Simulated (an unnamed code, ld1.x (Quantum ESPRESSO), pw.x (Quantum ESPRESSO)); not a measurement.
# Equation-of-state test of one RRKJ potential (platinum)

| Item | Value |
| --- | --- |
| Element | platinum |
| Generator | ld1.x (Quantum ESPRESSO) 7.5 |
| Type | norm-conserving RRKJ (Kleinman–Bylander form) |
| Functional | PBE |
| Relativity | scalar-relativistic |
| Frozen core | [Xe] 4f14 |
| Valence charge | 10 |
| Reference configuration | 5d9.5 6s0.5 6p0 |
| Partial waves | 6p (bound, empty): rc 3.70 bohr; 5d (bound): rc 2.30 bohr; 6s (bound): rc 1.90 bohr |
| Local potential | the s channel |
| Core correction | none |
| rho0 | 0.001 |

Atomic tests: cutoffs needed: 30 Ry and 40 Ry (the cutoffs (Ry, on a coarse ladder) from which the occupation-weighted sum of valence levels, in a spherical-Bessel basis at the reference potential, stays within 10 and 1 mRy of its value at 400 Ry); ghost test: no extra level below or beside the all-electron valence levels (p, d, s, f tested) (spherical-Bessel basis up to 400 Ry, 20 bohr box); largest excitation error: -536 meV (all-electron minus pseudo) for 5d6 6s0 6p0, out of 7 test configurations.

Crystal test: fcc Pt in pw.x 7.5, no spin, 14³ k-points, Fermi–Dirac smearing 0.01 Ry, cutoffs 50/200 Ry. The reference is all-electron LAPW (unnamed code) with the same functional, mesh and smearing; V0 and B0 come from Birch–Murnaghan fits to the pressures at five volumes. Errors are pseudo minus all-electron; Δ is the rms difference of the E(V) curves that follow from these fits, minima aligned, over ±6 % about the mean V0. Mesh and smearing are coarse, so the numbers serve the comparison and aren't converged zero-temperature values; the lattice is a test structure that the element need not adopt.

```tsv
V (Å³/atom)	P all-electron (GPa)	P pseudo (GPa)
14.858	15.18	22.65
15.249	7.27	13.91
15.640	0.53	6.44
16.031	-5.20	0.08
16.422	-10.06	-5.34
```

All-electron: a0 = 3.973 Å (V0 = 15.67 Å³/atom), B0 = 245.3 GPa.

Pseudopotential: mean pressure error (GPa): +6.00; a0 (Å): 4.003; a0 error (%): +0.77; B0 error (%): -2.1; Δ (meV/atom): 19.4. The largest radius (3.70 bohr) exceeds half the bond length (2.65 bohr), so the spheres overlap, which is one possible source of error among others. This is a poor potential for the solid.

Question: At the middle volume, how do free energy and pressure move when the wave cutoff is lowered (ecutrho kept at four times it)?

Answer:

```
cutoff (Ry)  shift of F (meV/atom)  shift of P (GPa)
         22                +3151.3           -178.14
         30                  +80.5             -7.42
         40                   +9.1             -0.52
```

Input at the middle volume:

```
&control
  calculation='scf', prefix='x', pseudo_dir='./', outdir='./tmp', tstress=.true., disk_io='low'
/
&system
  ibrav=0, nat=1, ntyp=1, ecutwfc=50, ecutrho=200, nbnd=12,
  occupations='smearing', smearing='fd', degauss=0.01
/
&electrons
  conv_thr=1e-09, mixing_beta=0.4, electron_maxstep=70
/
ATOMIC_SPECIES
Pt 1.0 Pt.UPF
CELL_PARAMETERS angstrom
  0.00000000 1.98488607 1.98488607
  1.98488607 0.00000000 1.98488607
  1.98488607 1.98488607 0.00000000
ATOMIC_POSITIONS crystal
Pt 0.0000 0.0000 0.0000
K_POINTS automatic
14 14 14 0 0 0
```

```bash
pw.x < Pt.scf.in > Pt.scf.out
```

Lines of the output:

```
Message from routine setup:
     using ibrav=0 with symmetry is DISCOURAGED, use correct ibrav instead
     lattice parameter (alat)  =       5.3046  a.u.
     unit-cell volume          =     105.5440 (a.u.)^3
     number of electrons       =        10.00
     number of Kohn-Sham states=           12
     kinetic-energy cutoff     =      50.0000  Ry
     charge density cutoff     =     200.0000  Ry
     scf convergence threshold =      1.0E-09
     Exchange-correlation= PBE
     number of k points=   104  Fermi-Dirac smearing, width (Ry)=  0.0100
     iteration #  1     ecut=    50.00 Ry     beta= 0.40
     total energy              =     -52.14590986 Ry
     estimated scf accuracy    <       0.14675209 Ry
     iteration #  2     ecut=    50.00 Ry     beta= 0.40
     total energy              =     -52.15621864 Ry
     estimated scf accuracy    <       0.00898368 Ry
     iteration #  3     ecut=    50.00 Ry     beta= 0.40
     total energy              =     -52.15784292 Ry
     estimated scf accuracy    <       0.00015066 Ry
     iteration #  4     ecut=    50.00 Ry     beta= 0.40
     total energy              =     -52.15785071 Ry
     estimated scf accuracy    <       0.00001356 Ry
     iteration #  5     ecut=    50.00 Ry     beta= 0.40
     total energy              =     -52.15785327 Ry
     estimated scf accuracy    <       0.00000008 Ry
     iteration #  6     ecut=    50.00 Ry     beta= 0.40
     total energy              =     -52.15785328 Ry
     estimated scf accuracy    <          4.5E-09 Ry
     iteration #  7     ecut=    50.00 Ry     beta= 0.40
     the Fermi energy is    17.2063 ev
!    total energy              =     -52.15785328 Ry
     estimated scf accuracy    <          3.8E-10 Ry
     smearing contrib. (-TS)   =      -0.00666442 Ry
     The total energy is F=E-TS. E is the sum of the following terms:
     one-electron contribution =      14.11894659 Ry
     hartree contribution      =       3.86015855 Ry
     xc contribution           =      -9.01332202 Ry
     ewald contribution        =     -61.11697198 Ry
     convergence has been achieved in   7 iterations
          total   stress  (Ry/bohr**3)                   (kbar)     P=       64.41
```

The run at the middle volume (104 k-points, 7 iterations) took about 5.9 s on one core of a shared host (Neoverse-V2, 96 threads, 371 GiB, load 79).
